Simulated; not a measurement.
YGa3N4 as one 8-atom ordering (Pm) on the wurtzite lattice, relaxed with r2SCAN. Space group Pm (No. 6), monoclinic; conventional cell a = 5.304 Å, b = 3.332 Å, c = 5.851 Å, β = 90.7°, 12.92 Å³ an atom. Ga has 4 N at 1.94–2.04 Å; Ga has 4 N at 1.91–2.03 Å; Ga has 4 N at 1.89–1.99 Å; Y has 4 N at 2.15–2.30 Å; N has 3 Ga at 1.94–1.96 Å and 1 Y at 2.23 Å; N has 2 Ga at 1.89–1.91 Å and 2 Y at 2.15 Å; N has 4 Ga at 1.99–2.03 Å; N has 3 Ga at 2.02–2.04 Å and 1 Y at 2.30 Å.

```cif
data_structure
_symmetry_space_group_name_H-M 'P 1'
_symmetry_Int_Tables_number 1
_cell_length_a 5.3041
_cell_length_b 3.3318
_cell_length_c 5.8515
_cell_angle_alpha 90.000
_cell_angle_beta 89.302
_cell_angle_gamma 90.000
_cell_volume 103.40
loop_
_atom_site_label
_atom_site_type_symbol
_atom_site_fract_x
_atom_site_fract_y
_atom_site_fract_z
_atom_site_occupancy
Ga1 Ga 0.00102 0.00000 0.67730 1
Ga2 Ga 0.99706 0.50000 0.15593 1
Ga3 Ga 0.50897 0.50000 0.83432 1
Y1 Y 0.50956 0.00000 0.33566 1
N1 N 0.63563 0.00000 0.69704 1
N2 N 0.63747 0.50000 0.13388 1
N3 N 0.13347 0.50000 0.83069 1
N4 N 0.07682 0.00000 0.33518 1
```

4 runs of the program on this cell differ in the functional (and in the settings that go with it). Levels are in eV from each run's valence top; v1 is the last filled band, c1 the first empty one.

Run A, mean stress +4.3 GPa (compression positive):

| point | v2 | v1 | c1 | c2 |
| --- | --- | --- | --- | --- |
| Γ | -0.44 | -0.28 | 1.30 | 3.19 |
| Z | -0.81 | -0.36 | 3.80 | 4.56 |
| D | -0.83 | -0.20 | 3.25 | 4.27 |

Run B, mean stress -0.5 GPa (compression positive):

| point | v2 | v1 | c1 | c2 |
| --- | --- | --- | --- | --- |
| Γ | -0.32 | -0.19 | 3.22 | 5.23 |
| Z | -0.79 | -0.39 | 5.80 | 6.61 |
| D | -0.92 | -0.23 | 5.24 | 6.30 |

Run C, mean stress -0.4 GPa (compression positive):

| point | v2 | v1 | c1 | c2 |
| --- | --- | --- | --- | --- |
| Γ | -0.33 | -0.21 | 2.52 | 4.49 |
| Z | -0.79 | -0.40 | 5.06 | 5.86 |
| D | -0.92 | -0.23 | 4.50 | 5.55 |

Run D, mean stress 0.0 GPa (compression positive):

| point | v2 | v1 | c1 | c2 |
| --- | --- | --- | --- | --- |
| Γ | -0.44 | -0.29 | 1.67 | 3.62 |
| Z | -0.83 | -0.38 | 4.21 | 4.99 |
| D | -0.88 | -0.21 | 3.66 | 4.68 |

Task: Match the runs to PBE, r2SCAN, HSE06, PBE0.

Result: A is PBE, B is PBE0, C is HSE06, D is r2SCAN. In order of the gap: PBE 1.30, r2SCAN 1.67, HSE06 2.52, PBE0 3.22 eV. The stress vanishes for r2SCAN, which relaxed the cell.

Spin-unpolarised throughout. Whether this structure exists isn't addressed.

The program warns that its thresholds are loose for a hybrid's stress.

The meshes of the hybrids are coarse, so their gaps aren't converged to the digits shown.

Wall time of the runs with 8 atoms in the input: PBE band structure, 13 s; r2SCAN single point, 21 s; PBE relaxation, 44 s; r2SCAN relaxation, 72 s; PBE0 single point, 2.2 min; HSE06 single point, 2.4 min. They ran on 4 threads of Arm Neoverse V2. Launch command: `dft run input.yaml --threads 4 --pin off --max-ram 6451MiB --backend cpu --events-out ev --progress --plain --runs-dir out`. The times give a sense of scale, and aren't a controlled comparison. The hosts were shared, so the times are rough. The program was a development build.
